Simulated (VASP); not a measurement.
**BaO: single point with PBE**

Slab: BaO, a slab with vacuum.

```
CELL_PARAMETERS angstrom
3.90169 0.00000 0.00000
-0.19371 5.30881 0.00000
0.00000 0.00000 18.60175
ATOMIC_POSITIONS crystal
Ba 0.17509 0.23611 0.44778
Ba 0.72864 0.78074 0.55265
O 0.26962 0.77873 0.45856
O 0.77105 0.26437 0.54739
```

The cell was built by a generator and needn't be a form met in nature.

```
Program             : VASP 6.6.1
Task                : single point
Functional          : PBE
Potentials or basis : VASP PAW PBE potentials, release 64 (Ba_sv, O)
Cutoff              : 520 eV
k mesh              : 4 × 3 × 1
Occupations         : methfessel-paxton, width 0.15 eV
Spin                : no spin polarisation
```

```json
{
  "Largest force": "1.201 eV/Å",
  "Band gap on the k mesh": "1.55 eV, direct"
}
```

Forces in eV/Å, atoms in the order of the input:
```
Ba   0.434  1.116  0.089
Ba  -0.089 -0.846  0.042
O   -0.135 -0.267  0.819
O   -0.210 -0.003 -0.950
```

Levels at points of the mesh, in eV from the valence-band top:
```tsv
k point	band 13	band 14	band 15	band 16	band 17	band 18	band 19	band 20
(0.00, 0.00, 0.00)	-0.74	-0.52	-0.31	0.00	1.55	2.14	3.05	3.37
(0.50, 0.00, 0.00)	-0.73	-0.53	-0.46	-0.04	3.20	3.44	3.55	3.63
```

Run time: 2.8 min on 1 thread of AMD EPYC 7R43 64-Core Processor (Zen 3), with other jobs on the host, peak memory 0.37 GiB.

Caveat: spin-orbit coupling is left out, which moves the levels of the heavy elements. Expect the measured gap to be larger: semilocal functionals such as PBE lack the derivative discontinuity.
